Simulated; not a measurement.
## Ba2NbCoO6, settings compared

The input file (plane waves):

```yaml
crystal:
  lattice:
    - [0.0, 3.999288, 3.999288]
    - [3.999288, 0.0, 3.999288]
    - [3.999288, 3.999288, 0.0]
  atoms:
    - { symbol: Ba, position: [0.25, 0.25, 0.25] }
    - { symbol: Ba, position: [0.75, 0.75, 0.75] }
    - { symbol: Co, position: [0.0, 0.0, 0.0] }
    - { symbol: O, position: [0.738, 0.262, 0.262] }
    - { symbol: O, position: [0.262, 0.738, 0.262] }
    - { symbol: O, position: [0.262, 0.738, 0.738] }
    - { symbol: O, position: [0.738, 0.262, 0.738] }
    - { symbol: O, position: [0.262, 0.262, 0.738] }
    - { symbol: O, position: [0.738, 0.738, 0.262] }
    - { symbol: Nb, position: [0.5, 0.5, 0.5] }
  symmetry: { tolerance: 0.0003 }
kpoints:
  mp_grid: { grid: [4, 4, 4], shift: [0, 0, 0] }
magnetization:
  spin_polarized: false
scf:
  occupations: { method: fermi_dirac }
hamiltonian:
  pseudopotentials: { kind: paw }
  xc: pbe
basis:
  ecutwfc: 420
output:
  forces: true
  stress: true
  eigenvalues: true
```

Launch command:

```bash
dft run input.yaml --threads 1 --pin off --max-ram 2560MiB --backend cpu --events-out ev --progress --plain --runs-dir out
```

Origin of the cell: a known structure type with other elements, at an estimated volume, so it need not be a known compound.

The smearing width isn't typed, so it takes its default of 0.1 eV.

Output of this run (shortened):

```
Pseudopotentials: kind: paw
Pseudopotential: Ba, paw, valence charge 10, recommended cutoff 420 eV (normal), Ba.paw
Pseudopotential: Co, paw, valence charge 17, recommended cutoff 420 eV (normal), Co.paw
Pseudopotential: O, paw, valence charge 6, recommended cutoff 420 eV (normal), O.paw
Pseudopotential: Nb, paw, valence charge 13, recommended cutoff 420 eV (normal), Nb.paw
Functional definition: PBE
  exchange = pbe_x(kappa = kappa, mu = beta*pi^2/3)
  correlation = pbe_c(beta = beta)
Crystal: 10 atoms, lattice volume = 127.932 Å³
Basis set: ecut = 420 eV, 2445 PW (Γ), exchange–correlation on 80×80×80 points (8 copies of the dense FFT grid, shifted against one another)
Bands: 53, of which v1, the nominal top of the filled ones, is band 43 counted from 1 (42 counted from 0)
Symmetry: 48 space group operations
[… 10 lines left out …]
Initial density: superposition of atomic densities (neutral atoms: chi_scale 0, normalization atom), corrected by the library's trained network
Functional: x = pbe(κ = 0.804, μ = 0.219515), c = pbe(β = 0.066725)
SCF iter   1: F=—  HF=-24990.157984 eV  Δρ=1.07e-2  dr2=1.39e-1  defer=9
SCF iter   2: F=—  HF=-24990.151338 eV  Δρ=4.80e-3  dr2=3.62e-2  defer=11
SCF iter   3: F=—  HF=-24990.148033 eV  Δρ=7.68e-4  dr2=9.23e-4  defer=6
SCF iter   4: F=—  HF=-24990.147963 eV  Δρ=3.30e-4  dr2=6.11e-5  defer=6
SCF iter   5: F=—  HF=-24990.147873 eV  Δρ=8.92e-5  dr2=9.49e-6  defer=6
SCF iter   6: F=—  HF=-24990.147871 eV  Δρ=2.39e-5  dr2=9.07e-7  defer=6
SCF iter   7: F=-24990.147871 eV  HF=-24990.147871 eV  Δρ=5.17e-6  dr2=3.87e-8
SCF 1 converged in 7 iterations: F = -24990.147871 eV  dr2 = 3.87e-8
SCF converged after 7 iterations
Free energy (F): -24990.147871 eV
Harris-Foulkes:  -24990.147871 eV  (|F-HF|=9.12e-9)
Internal energy: -24990.074464 eV  (E = F + TS)
E sigma→0 (E₀):  -24990.111168 eV
Entropy (-TS):   -0.073407 eV (-7.341 meV/atom)
Fermi energy:    11.579562 eV
--- Per-component energies (eV) ---
  E_band       = -394.885629
  E_kinetic    = 2245.258461
  E_local      = -7292.794385  (includes V_loc(G=0)·N_el)
  E_nonlocal   = 972.584095
  E_hartree    = 2907.793128
  E_xc         = -1119.750727
  E_vxc        = -1262.697235  (∫ρ·V_xc dr)
  E_paw        = -15983.844503  (= ΣΔE_a)
  E_vpaw       = -872.842889  (= ΣTr[D̂ρ^β])
  E_aug_tail   = 0.014901  (compensation charges beyond the density's cutoff)
  E_ewald      = -6719.335434
  E_smearing   = -0.073407  (= −TS)
  Σ components = -24990.147871   (vs F -24990.147871, Δ=0.00e0)
--- Forces (eV/Å), atoms counted from 1 ---
  atom   1  Ba     0.000000    -0.000000    -0.000000
  atom   2  Ba    -0.000000    -0.000000     0.000000
  atom   3  Co    -0.000000     0.000000     0.000000
[… 2 lines left out …]
  atom   6  O      3.686051    -0.000000     0.000000
  atom   7  O     -0.000000     3.686051    -0.000000
  atom   8  O      0.000000    -0.000000    -3.686051
  atom   9  O      0.000000     0.000000     3.686051
  atom  10  Nb     0.000000    -0.000000    -0.000000
  max |Σ_I F_I| component: 8.88e-16 eV/Å
--- Stress (GPa, compression-positive) ---
       10.029234       0.000000       0.000000
        0.000000      10.029234      -0.000000
        0.000000      -0.000000      10.029234
  P = ⅓ Tr σ = 10.0292 GPa (100.292 kbar)
```

The same input was run again with these changes:

1. `hamiltonian.dispersion` default → d3bjatm
2. `kpoints.mp_grid.shift` [0, 0, 0] → [0.5, 0.5, 0.5]; `basis.xc_grid` default → 3
3. `scf.lower_state_search` default → light
4. `scf.occupations.method` fermi_dirac → tetrahedron

```tsv
run	end	SCF iterations	P (GPa)	max force component (eV/Å)	gap on mesh (eV)	moment (μB)	ΔE(σ→0) (meV/atom)
base	converged	7	10.03	3.686	–	–	0
1	converged	7	7.31	3.689	–	–	–
2	converged	8	9.96	3.697	–	–	-0.27
3	converged	7	10.03	3.686	–	–	0.00
4	converged	9	9.78	3.728	0.27	–	-1.09
```

Energies are compared only where functional, datasets, charge and starting cell are the same.

Caveats of the base run: no spin polarisation, so a magnetic state may lie lower; the k mesh is coarse if the cell is a metal.

Run 2: the k mesh keeps only part of the crystal's symmetry.
Run 4: forces and stress under tetrahedra may miss the slope of the energy.

The base run took 3.1 s of wall time on 1 CPU thread(s) of a shared host, from the program's own first density.
